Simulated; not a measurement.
An input:

```yaml
crystal:
  lattice:
    - [0.0, 2.6568089289, 2.6568089289]
    - [2.6568089289, 0.0, 2.6568089289]
    - [2.6568089289, 2.6568089289, 0.0]
  atoms:
    - { symbol: V, position: [0.125, 0.125, 0.125] }
    - { symbol: V, position: [0.875, 0.875, 0.875] }
hamiltonian:
  xc: pbe
  pseudopotentials:
    kind: paw
    paw:
      V: "pseudopotentials/V.paw"
basis:
  ecutwfc: 420
  fft_grid_basis: typed
kpoints:
  mp_grid: { grid: [17, 17, 17], shift: [0, 0, 0] }
magnetization:
  spin_polarized: false
scf:
  occupations: { method: fermi_dirac, width: 0.1 }
output:
  stress: true
```

Output

```
Engine: dft, x86_64-unknown-linux-gnu
Pseudopotentials: kind: paw
Pseudopotential: V, paw, valence charge 13, recommended cutoff 420 eV (normal) 
Functional definition: PBE
  parameter kappa = 0.804
  parameter beta = 0.06672455060314922
  exchange = pbe_x(kappa = kappa, mu = beta*pi^2/3)
  correlation = pbe_c(beta = beta)
Crystal: 2 atoms, lattice volume = 37.507 Å³
Basis set: ecut = 420 eV, 725 PW (Γ)
Bands: 17, of which v1, the nominal top of the filled ones, is band 13 counted from 1 (12 counted from 0)
Symmetry: 48 space group operations
Space group: Fd-3m (ITA 227), of the structure as read, at distance tolerance 3.3e-5 Å
k-points: 165 of 4913
Non-local potential: V, projectors of the file, l = 0: 3, l = 1: 2, l = 2: 3, l = 3: 1
PAW form: soft (Blöchl's): semilocal exchange-correlation on the pseudo side does not see the compensation charge
PAW one-centre angular grid: V, 590 points (default); XC on 64 Gauss nodes
Initial density: superposition of atomic densities (neutral atoms: chi_scale 0, normalization atom), corrected by the library's trained network
Initial wavefunctions: pseudopotential atomic-orbital guess
Functional: x = pbe(κ = 0.804, μ = 0.2195149727645171), c = pbe(β = 0.06672455060314922)
SCF iter   1: F=—  HF=-5820.109970 eV  |F-HF|=—  |Δ(HF+E_count)|=         —  Δρ=9.56e-3  dr2=2.61e-2  ethr=1.77e-3  ⟨swp⟩=3.1  Hψ=11152  notcnv=0
SCF iter   2: F=—  HF=-5820.109207 eV  |F-HF|=—  |Δ(HF+E_count)|=   7.63e-4  Δρ=5.80e-3  dr2=1.11e-2  ethr=1.00e-4  ⟨swp⟩=1.0  Hψ=4125  notcnv=0
SCF iter   3: F=—  HF=-5820.109092 eV  |F-HF|=—  |Δ(HF+E_count)|=   1.14e-4  Δρ=9.84e-4  dr2=5.68e-4  ethr=4.26e-5  ⟨swp⟩=1.7  Hψ=3081  notcnv=0
SCF iter   4: F=—  HF=-5820.109063 eV  |F-HF|=—  |Δ(HF+E_count)|=   2.98e-5  Δρ=3.30e-4  dr2=2.62e-5  ethr=2.18e-6  ⟨swp⟩=2.1  Hψ=3390  notcnv=0
SCF iter   5: F=—  HF=-5820.109073 eV  |F-HF|=—  |Δ(HF+E_count)|=   1.07e-5  Δρ=1.00e-4  dr2=2.54e-6  ethr=1.01e-7  ⟨swp⟩=2.7  Hψ=4491  notcnv=0
SCF iter   6: F=—  HF=-5820.109075 eV  |F-HF|=—  |Δ(HF+E_count)|=   1.17e-6  Δρ=2.73e-5  dr2=1.91e-7  ethr=9.75e-9  ⟨swp⟩=2.1  Hψ=4057  notcnv=0
SCF iter   7: F=-5820.109075 eV  HF=-5820.109075 eV  |F-HF|=4.15e-10  |Δ(HF+E_count)|=   2.18e-8  Δρ=4.06e-6  dr2=5.40e-9  ethr=3.85e-10  ⟨swp⟩=3.2  Hψ=8088  notcnv=0
SCF 1 converged in 7 iterations: F = -5820.109075 eV  dr2 = 5.40e-9
SCF converged after 7 iterations
Free energy (F): -5820.109075 eV
Harris-Foulkes:  -5820.109075 eV  (|F-HF|=4.15e-10)
Internal energy: -5819.938782 eV  (E = F + TS)
E sigma→0 (E₀):  -5820.023928 eV
Entropy (-TS):   -0.170292 eV (-85.146 meV/atom)
Fermi energy:    11.038430 eV
--- Per-component energies (eV) ---
  E_band       = -426.564181
  E_kinetic    = 673.421903
  E_local      = -2627.718796  (includes V_loc(G=0)·N_el)
  E_nonlocal   = -78.578646
  E_hartree    = 1169.686395
  E_xc         = -256.937966
  E_vxc        = -325.474874  (∫ρ·V_xc dr)
  E_paw        = -2232.756901  (= ΣΔE_a)
  E_vpaw       = -407.583337  (= ΣTr[D̂ρ^β])
  E_aug_tail   = 0.000506  (compensation charges beyond the density's cutoff)
  E_ewald      = -2467.055277
  E_smearing   = -0.170292  (= −TS)
  E_closure    = 0.000000  (closes the sum)
  Σ components = -5820.109075   (vs F -5820.109075, Δ=0.00e0)
--- Stress (GPa, compression-positive) ---
       -0.006700       0.000000      -0.000000
        0.000000      -0.006700      -0.000000
        0.000000      -0.000000      -0.006700
  P = ⅓ Tr σ = -0.0067 GPa (-0.067 kbar)
```

Time and hardware: the PBE equation of state behind this (2 atoms in its input) needed 7.9 s on one thread (processor not recorded). The program was a development build.
